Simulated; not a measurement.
Wurtzite SnSe, relaxed with r2SCAN, was run under altered settings. All numbers are computed, without spin polarisation but where a row says otherwise.

```
Sn Se
1.0
     5.07478    0.00000    0.00000
    -2.53739    4.39489    0.00000
     0.00000    0.00000    6.17368
Sn Se
2 2
Cartesian
  0.0000 2.9299 -0.2416
  2.5374 1.4650 2.8452
  0.0000 2.9299 2.5567
  2.5374 1.4650 5.6436
```

The base run's other keys:
```yaml
kpoints:
  mp_grid: { grid: [6, 6, 2] }
hamiltonian:
  xc: hse06
scf:
  occupations: { method: fixed }
  n_extra_bands: 5
```

It takes 21 iterations with 2715 plane waves at 420 eV and 14 k points, and leaves a mean stress of +0.76 GPa. The gap over this mesh is 1.243 eV. It ran on 4 threads of Arm Neoverse N1, with other jobs on the host.

Outcomes, with energy and stress as changes against the base:
```tsv
setting	outcome	ΔF (meV/atom)	Δ mean stress (GPa)	gap on the mesh (eV)	iterations	wall time
PBE hybrid, exx coeff 1.0, omega 0.3 1/Å	converged	–	-1.6	2.029	27	110 s
PBE hybrid, exx coeff 0.1, omega 0.3 1/Å	converged	–	+0.5	0.960	15	68 s
scf.exx.max_outer_iter: 1	refused	–	–	–	–	1.5 s
```
A dash marks a value that wasn't obtained or can't be compared. Stress is positive in compression. The base took 83 s. The base's mesh is coarse for a hybrid, so its own values aren't converged.

- PBE hybrid, exx coeff 1.0, omega 0.3 1/Å. That is 100 % exact exchange, screened with ω = 0.3 1/Å, against HSE06's 25 % screened at 0.208 1/Å. The mean stress moves by -1.6 GPa and the gap on the mesh by +0.787 eV (to 2.029). Totals of different functionals aren't comparable.
- PBE hybrid, exx coeff 0.1, omega 0.3 1/Å. That is 10 % exact exchange, screened with ω = 0.3 1/Å, against HSE06's 25 % screened at 0.208 1/Å. The mean stress moves by +0.5 GPa and the gap on the mesh by -0.282 eV (to 0.960). Totals of different functionals aren't comparable.
- scf.exx.max_outer_iter: 1. The program doesn't start. Error: invalid value for `scf.exx.max_outer_iter`: an exchange loop that starts behind the semilocal warm-up accepts no state before cycle 2, and this deck runs one: type 2 or more, or drop the key

Spin-orbit coupling is left out, which matters wherever the heavy atoms make up the band edges.

The stress of a hybrid is loosely converged in these runs.

The meshes of the hybrids are coarse, so their gaps aren't converged to the digits shown.
